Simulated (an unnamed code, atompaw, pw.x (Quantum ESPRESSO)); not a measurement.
Si (Z = 14): does the PAW (atompaw) potential hold in the solid?

silicon (Si), PAW, made with atompaw 4.2.0.5 (LDA (PW92), scalar-relativistic). Core [Ne], reference 3s2 3p2. Waves: 3s (bound): rc 1.95 bohr; 3s channel at 0.25 Ry: rc 1.95 bohr; 3p (bound): rc 2.05 bohr; 3p channel at 0.05 Ry: rc 2.05 bohr; 3d channel at 0.05 Ry: rc 2.05 bohr; 3d channel at 1.75 Ry: rc 2.05 bohr. Local part: bessel scheme, radius 1.60 bohr. Core correction: smooth core density matched at 1.60 bohr. Augmentation charge: sinc compensation charge, radius 1.70 bohr; PAW radius 2.05 bohr; waves and projectors: custom rrkj vanderbiltortho.

Crystal test: diamond Si in pw.x 7.5, no spin, 9³ k-points, Fermi–Dirac smearing 0.01 Ry, cutoffs 40/400 Ry. The reference is all-electron LAPW (unnamed code) with the same functional, mesh and smearing; V0 and B0 come from Birch–Murnaghan fits to the pressures at five volumes. Errors are pseudo minus all-electron; Δ is the rms difference of the E(V) curves that follow from these fits, minima aligned, over ±6 % about the mean V0. Mesh and smearing are coarse, so the numbers serve the comparison and aren't converged zero-temperature values; the lattice is a test structure that the element need not adopt.

All-electron: a0 = 5.400 Å (V0 = 19.69 Å³/atom), B0 = 96.2 GPa.

How far does the potential miss the all-electron equation of state?

mean pressure error (GPa): +0.15; a0 (Å): 5.403; a0 error (%): +0.05; B0 error (%): +0.4; Δ (meV/atom): 0.6.

```tsv
V (Å³/atom)	P all-electron (GPa)	P pseudo (GPa)
18.709	5.46	5.66
19.202	2.53	2.71
19.694	-0.03	0.11
20.186	-2.29	-2.17
20.679	-4.26	-4.16
```

At the middle volume, how do free energy and pressure move when the wave cutoff is lowered (ecutrho held at 400 Ry)?

| cutoff (Ry) | shift of F (meV/atom) | shift of P (GPa) |
| --- | --- | --- |
| 18 | +8.6 | -0.22 |
| 24 | +1.5 | +0.01 |
| 32 | +0.8 | -0.02 |

Input at the middle volume:

```
&control
  calculation='scf', prefix='x', pseudo_dir='./', outdir='./tmp', tstress=.true., disk_io='none'
/
&system
  ibrav=0, nat=2, ntyp=1, ecutwfc=40, ecutrho=400, nbnd=11,
  occupations='smearing', smearing='fd', degauss=0.01
/
&electrons
  conv_thr=1e-09, mixing_beta=0.4, electron_maxstep=70
/
ATOMIC_SPECIES
Si 1.0 Si.UPF
CELL_PARAMETERS angstrom
  0.00000000 2.70050288 2.70050288
  2.70050288 0.00000000 2.70050288
  2.70050288 2.70050288 0.00000000
ATOMIC_POSITIONS crystal
Si 0.0000 0.0000 0.0000
Si 0.2500 0.2500 0.2500
K_POINTS automatic
9 9 9 0 0 0
```

```bash
pw.x < Si.scf.in > Si.scf.out
```

Lines of the output:

```
Message from routine setup:
     using ibrav=0 with symmetry is DISCOURAGED, use correct ibrav instead
     lattice parameter (alat)  =       7.2170  a.u.
     unit-cell volume          =     265.8034 (a.u.)^3
     number of electrons       =         8.00
     number of Kohn-Sham states=           11
     kinetic-energy cutoff     =      40.0000  Ry
     charge density cutoff     =     400.0000  Ry
     scf convergence threshold =      1.0E-09
     Exchange-correlation= SLA PW NOGX NOGC
     number of k points=    35  Fermi-Dirac smearing, width (Ry)=  0.0100
     negative rho (up, down):  8.735E-03 0.000E+00
     iteration #  1     ecut=    40.00 Ry     beta= 0.40
     negative rho (up, down):  1.303E-02 0.000E+00
     total energy              =     -89.29773135 Ry
     estimated scf accuracy    <       0.06155366 Ry
     iteration #  2     ecut=    40.00 Ry     beta= 0.40
     negative rho (up, down):  1.879E-02 0.000E+00
     total energy              =     -89.29323259 Ry
     estimated scf accuracy    <       0.01549766 Ry
     iteration #  3     ecut=    40.00 Ry     beta= 0.40
     negative rho (up, down):  2.045E-02 0.000E+00
     total energy              =     -89.29431926 Ry
     estimated scf accuracy    <       0.00035856 Ry
     iteration #  4     ecut=    40.00 Ry     beta= 0.40
     negative rho (up, down):  2.052E-02 0.000E+00
     total energy              =     -89.29434610 Ry
     estimated scf accuracy    <       0.00001459 Ry
     iteration #  5     ecut=    40.00 Ry     beta= 0.40
     negative rho (up, down):  2.052E-02 0.000E+00
     total energy              =     -89.29434887 Ry
     estimated scf accuracy    <       0.00000138 Ry
     iteration #  6     ecut=    40.00 Ry     beta= 0.40
     negative rho (up, down):  2.053E-02 0.000E+00
     total energy              =     -89.29434898 Ry
     estimated scf accuracy    <       0.00000003 Ry
     iteration #  7     ecut=    40.00 Ry     beta= 0.40
     negative rho (up, down):  2.053E-02 0.000E+00
     total energy              =     -89.29434899 Ry
     estimated scf accuracy    <          1.1E-09 Ry
     iteration #  8     ecut=    40.00 Ry     beta= 0.40
     negative rho (up, down):  2.053E-02 0.000E+00
     total energy              =     -89.29434899 Ry
     estimated scf accuracy    <          1.1E-09 Ry
     iteration #  9     ecut=    40.00 Ry     beta= 0.40
     negative rho (up, down):  2.053E-02 0.000E+00
     the Fermi energy is     6.4592 ev
!    total energy              =     -89.29434899 Ry
     estimated scf accuracy    <          7.9E-10 Ry
     smearing contrib. (-TS)   =      -0.00038267 Ry
     The total energy is F=E-TS. E is the sum of the following terms:
     one-electron contribution =       5.87059127 Ry
     hartree contribution      =       1.07634900 Ry
     xc contribution           =      -5.64710162 Ry
     ewald contribution        =     -16.88912557 Ry
     one-center paw contrib.   =     -73.70467940 Ry
     convergence has been achieved in   9 iterations
     negative rho (up, down):  2.053E-02 0.000E+00
          total   stress  (Ry/bohr**3)                   (kbar)     P=        1.10
     Message from routine punch:
     Nothing written, as per user request (disk_io='none')
```

The run at the middle volume (35 k-points, 9 iterations) took about 10 s on one core of a shared host (Intel(R) Xeon(R) Platinum 8488C, 96 threads, 744 GiB, load 24).
